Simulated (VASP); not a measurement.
# Co (P6_3/mmc) in VASP: a series of runs, part 2 of 2

VASP 6.6.1. The steps go on from the part before.

## Step 3: Relaxation of cell and atoms, PBEsol

INCAR reads:

```
  ALGO = Fast
  EDIFF = 1E-7
  EDIFFG = -0.005
  ENCUT = 600
  GGA = PS
  IBRION = 2
  ISIF = 3
  ISMEAR = 0
  LASPH = True
  LCHARG = False
  LREAL = False
  LWAVE = False
  NELM = 150
  NSW = 90
  PREC = Accurate
  SIGMA = 0.1
```

KPOINTS reads:

```
k-points
0
Gamma
  21 21 10
```

POSCAR reads:

```
Co
1.0
    2.5070000000      0.0000000000      0.0000000000
   -1.2535000000      2.1711256900      0.0000000000
    0.0000000000      0.0000000000      4.0700000000
Co
2
Direct
    0.3333333300      0.6666666700      0.2500000000
    0.6666666700      0.3333333300      0.7500000000
```

Potentials or basis: VASP PAW PBE potentials, release 64 (Co).

Run with:

```sh
$ cat potpaw_PBE.64/Co/POTCAR > POTCAR
$ mpirun -np 1 vasp_std > vasp.out
```

OUTCAR:

```text
EDIFF = 1E-7
   EDIFFG = -0.005
   ENCUT = 600
   GGA = PS
   IBRION = 2
   ISIF = 3
   ISMEAR = 0
   LASPH = True
   LREAL = False
   NELM = 150
   NSW = 90
   PREC = Accurate

 ion  position               nearest neighbor table
   1  0.333  0.667  0.250-   2 2.50   2 2.50   2 2.50   2 2.50   2 2.50   2 2.50
   2  0.667  0.333  0.750-   1 2.50   1 2.50   1 2.50   1 2.50   1 2.50   1 2.50

  LATTYP: Found a hexagonal cell.
 ALAT       =     2.5070000000
 C/A-ratio  =     1.6234543279

  Lattice vectors:

 A1 = (   2.5070000000,   0.0000000000,   0.0000000000)
 A2 = (  -1.2535000000,   2.1711256900,   0.0000000000)
 A3 = (   0.0000000000,   0.0000000000,   4.0700000000)

Analysis of symmetry for initial positions (statically):
=====================================================================
 Subroutine PRICEL returns:
 Original cell was already a primitive cell.

 Routine SETGRP: Setting up the symmetry group for a
 hexagonal supercell.

 Subroutine GETGRP returns: Found 24 space group operations
 (whereof 12 operations were pure point group operations)
 out of a pool of 24 trial point group operations.

The static configuration has the point symmetry D_3d.
 The point group associated with its full space group is D_6h.

Analysis of symmetry for dynamics (positions and initial velocities):
=====================================================================
 Subroutine PRICEL returns:
 Original cell was already a primitive cell.

 Routine SETGRP: Setting up the symmetry group for a
 hexagonal supercell.

 Subroutine GETGRP returns: Found 24 space group operations
 (whereof 12 operations were pure point group operations)
 out of a pool of 24 trial point group operations.

The dynamic configuration has the point symmetry D_3d.
 The point group associated with its full space group is D_6h.

 Subroutine INISYM returns: Found 24 space group operations
 (whereof 12 operations are pure point group operations),
 and found     1 'primitive' translations

----------------------------------------------------------------------------------------

                                     Primitive cell

  volume of cell :      22.1531

  direct lattice vectors                    reciprocal lattice vectors
[... 120 lines left out ...]
 RMM-DIIS sequential band-by-band and
 Gauss-broadening in eV      SIGMA  =   0.10
  energy-cutoff  :      600.00
  volume of cell :       22.15
 maximum number of plane-waves:       768
 NGX is ok and might be reduce to    20
   NGX =  9   NGY =  9   NGZ = 17

--------------------------------------- Ionic step        1  -------------------------------------------

 number of electron      17.9999999 magnetization

 Free energy of the ion-electron system (eV)
  ---------------------------------------------------
  ext. energy  EPLUGINS =         0.00000000
  ---------------------------------------------------
  free energy    TOTEN  =       -14.93208778 eV

  energy without entropy =      -14.90098134  energy(sigma->0) =      -14.91653456

 E-fermi :   9.6797     XC(G=0): -13.4739

 val. band max:        9.6784421662   @ k =   0.1905   0.1905   0.4000
 cond. band min:       9.6842945735   @ k =   0.2857   0.0000   0.4000
 fundamental gap:      0.0058524073
 Fermi energy:         9.6797190686

 k-point     1 :       0.0000    0.0000    0.0000
  band No.  band energies     occupation
      1       0.9458      2.00000
      2       5.1589      2.00000
      3       7.9020      2.00000
      4       7.9674      2.00000
      5       7.9674      2.00000
      6       8.2877      2.00000
      7       8.2877      2.00000
      8       8.6631      2.00000
      9       8.6631      2.00000
     10       9.6005      1.73726
     11       9.7683      0.21054
     12       9.7683      0.21054
     13      16.3029      0.00000
[... 469 lines left out ...]
  FREE ENERGIE OF THE ION-ELECTRON SYSTEM (eV)
  ---------------------------------------------------
  free  energy   TOTEN  =       -15.1460351500 eV

  energy  without entropy=      -15.1201189521  energy(sigma->0) =      -15.13307705

[... ionic steps 4 to 8 ...]

--------------------------------------- Ionic step        9  -------------------------------------------

 number of electron      18.0000005 magnetization

------------------------ aborting loop because EDIFF is reached ----------------------------------------
[... 67 lines left out ...]
--------------------------------------- Ionic step       11  -------------------------------------------

 number of electron      18.0000005 magnetization

 Free energy of the ion-electron system (eV)
  ---------------------------------------------------
  ext. energy  EPLUGINS =         0.00000000
  ---------------------------------------------------
  free energy    TOTEN  =       -15.14652591 eV

  energy without entropy =      -15.12077693  energy(sigma->0) =      -15.13365142

 E-fermi :  11.4953     XC(G=0): -14.1716

 val. band max:       11.4947628922   @ k =   0.1905   0.1905   0.4000
 cond. band min:      11.4966575195   @ k =   0.2381   0.0476   0.4000
 fundamental gap:      0.0018946274
 Fermi energy:        11.4952784362

 k-point     1 :       0.0000    0.0000    0.0000
  band No.  band energies     occupation
      1       1.9636      2.00000
      2       6.2664      2.00000
      3       9.4164      2.00000
      4       9.4479      2.00000
      5       9.4479      2.00000
      6       9.8436      2.00000
      7       9.8436      2.00000
      8      10.2487      2.00000
      9      10.2487      2.00000
     10      11.3370      1.97481
     11      11.5913      0.17466
     12      11.5913      0.17466
     13      19.1714      0.00000
[... 397 lines left out ...]
  FREE ENERGIE OF THE ION-ELECTRON SYSTEM (eV)
  ---------------------------------------------------
  free  energy   TOTEN  =       -15.1465259054 eV

  energy  without entropy=      -15.1207769337  energy(sigma->0) =      -15.13365142

 reached required accuracy - stopping structural energy minimisation
```

Wall time 4.7 min (1 thread of Intel Xeon 6975P-C (Granite Rapids), shared host); peak memory 0.23 GiB.

What came out:

```yaml
Free_energy: -15.1465 eV
Relaxed_volume: 9.86 Å³/atom
Relaxed_cell: a = 2.417 Å, b = 2.417 Å, c = 3.898 Å, α = 90.00°, β = 90.00°, γ = 120.00°
Space_group_after_relaxing_to_0.05_Å: P6_3/mmc (No. 194)
Energy_gained_by_relaxing: 107.2 meV/atom
Ionic_steps: 11
Pressure_after_relaxing: 0.0 GPa
Band_gap_on_the_k_mesh: none (metal or under the smearing width)
```

Step by step:
| step | energy change (eV) | largest force (eV/Å) | pressure (GPa) | volume (Å³) |
| --- | --- | --- | --- | --- |
| 1 | 0.0000 | 0.0000 | -25.19 | 22.15 |
| 2 | 0.2245 | 0.0000 | 59.94 | 17.02 |
| 3 | -0.2139 | 0.0000 | -1.19 | 19.81 |
| 4 | -0.2142 | 0.0000 | -0.15 | 19.74 |
| 5 | -0.2142 | 0.0000 | 0.42 | 19.69 |
| 6 | -0.2144 | 0.0000 | -0.39 | 19.76 |
| 7 | -0.2144 | 0.0000 | -0.16 | 19.74 |
| 8 | -0.2144 | 0.0000 | -0.27 | 19.75 |
| 9 | -0.2144 | 0.0000 | -0.25 | 19.74 |
| 10 | -0.2144 | 0.0000 | 0.12 | 19.72 |
| 11 | -0.2144 | 0.0000 | 0.05 | 19.73 |

Final structure:
```
CELL_PARAMETERS angstrom
2.41744 0.00000 0.00000
-1.20872 2.09356 0.00000
0.00000 0.00000 3.89770
ATOMIC_POSITIONS crystal
Co 0.33333 0.66667 0.25000
Co 0.66667 0.33333 0.75000
```

Levels at points of the mesh, in eV from the Fermi level:
| k point | band 5 | band 6 | band 7 | band 8 | band 9 | band 10 | band 11 | band 12 | band 13 |
| --- | --- | --- | --- | --- | --- | --- | --- | --- | --- |
| (0.00, 0.00, 0.00) | -2.05 | -1.65 | -1.65 | -1.25 | -1.25 | -0.16 | 0.10 | 0.10 | 7.68 |
| (0.00, 0.00, 0.50) | -2.13 | -2.13 | -2.13 | -2.13 | -0.27 | -0.27 | -0.27 | -0.27 | 16.36 |

Caveat: the PAW data sets were made with another functional, which shifts forces and pressure a little; the run has no spin polarisation. Spin polarisation is off, so any magnetic state and its effect on volume and gap are missing.
